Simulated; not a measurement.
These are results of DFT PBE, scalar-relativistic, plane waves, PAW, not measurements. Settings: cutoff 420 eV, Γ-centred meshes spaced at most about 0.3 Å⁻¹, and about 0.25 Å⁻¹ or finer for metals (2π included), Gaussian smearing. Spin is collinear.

Each guess is relaxed in cell and atoms at zero pressure, on a coarse mesh first where it starts far from rest and then on a converged one. The steps can't lower the symmetry of the start, but it can rise. Energies are static (0 K, no zero-point motion).

Two unrelaxed guesses for TiSnTe3:

A.

```xyz
5
Lattice="5.0247 0.0000 0.0000 0.0000 5.0247 0.0000 0.0000 0.0000 6.8832" Properties=species:S:1:pos:R:3 pbc="T T T"
Ti    2.5124    2.5124    5.9578
Sn    0.0000    0.0000    5.1724
Te    0.0000    2.5124    4.3767
Te    2.5124    0.0000    4.3767
Te    0.0000    0.0000    1.7604
```

B.

```xyz
5
Lattice="5.3813 0.0000 0.0000 -2.6907 4.6604 0.0000 0.0000 0.0000 7.1539" Properties=species:S:1:pos:R:3 pbc="T T T"
Ti    0.0000    0.0000    0.0000
Sn    0.0000    0.0000    3.5770
Te    2.6907    0.0000    0.0000
Te   -1.3453    2.3302    0.0000
Te    1.3453    2.3302    0.0000
```

Question: Which guess leads to the lower structure, and by how much?

Answer: A ends lower, by 169 meV/atom. A: P4mm at 34.8 Å³/atom → P4mm at 41.2 Å³/atom; B: P6/mmm at 35.9 Å³/atom → P6/mmm at 36.2 Å³/atom. Counting Te atoms around Sn and Ti (those within 1.25 times the shortest such distance or 1.15 times the sum of covalent radii, 1.27 where that leaves under three; a plus sign parts nearer from farther groups; the shortest distance is added where it exceeds 1.18 times the sum of covalent radii), the end of A has Ti 4, Sn 1+4 and the end of B has Ti 6, Sn 12 from 4.1 Å. End of A. Conventional cell: a = 5.522 Å, c = 6.750 Å. Ti has 4 Te at 2.77 Å; Sn is surrounded by 1 Te at 2.72 Å and 4 Te at 3.08 Å; Te on a site of symmetry 2mm has 2 Ti at 2.77 Å and 2 Sn at 3.08 Å; 1 more site not described. End of B. Conventional cell: a = 6.177 Å, c = 5.472 Å. Ti has 2 Sn at 2.74 Å and 6 Te at 3.09 Å; Sn is surrounded by 2 Ti at 2.74 Å; around Te lie 4 Te at 3.09 Å and 2 Ti at 3.09 Å.

Ends held by symmetry can be saddle points. Neither end is the lowest form computed: that has the cubic perovskite type, space group Pm-3m (No. 221) and lies 202 meV/atom below the better end. Even the lowest of the cells shown lies +0.12 eV/atom against the elements. Weakly bound directions are ill-defined at this level, which has no dispersion term (P4mm), and this can change margins and order among such cells. Spin–orbit coupling, which can matter for Te, is left out. The magnetic state reached may not be the lowest. Some types were kept out of the candidates beforehand, so the set may lack a known form.
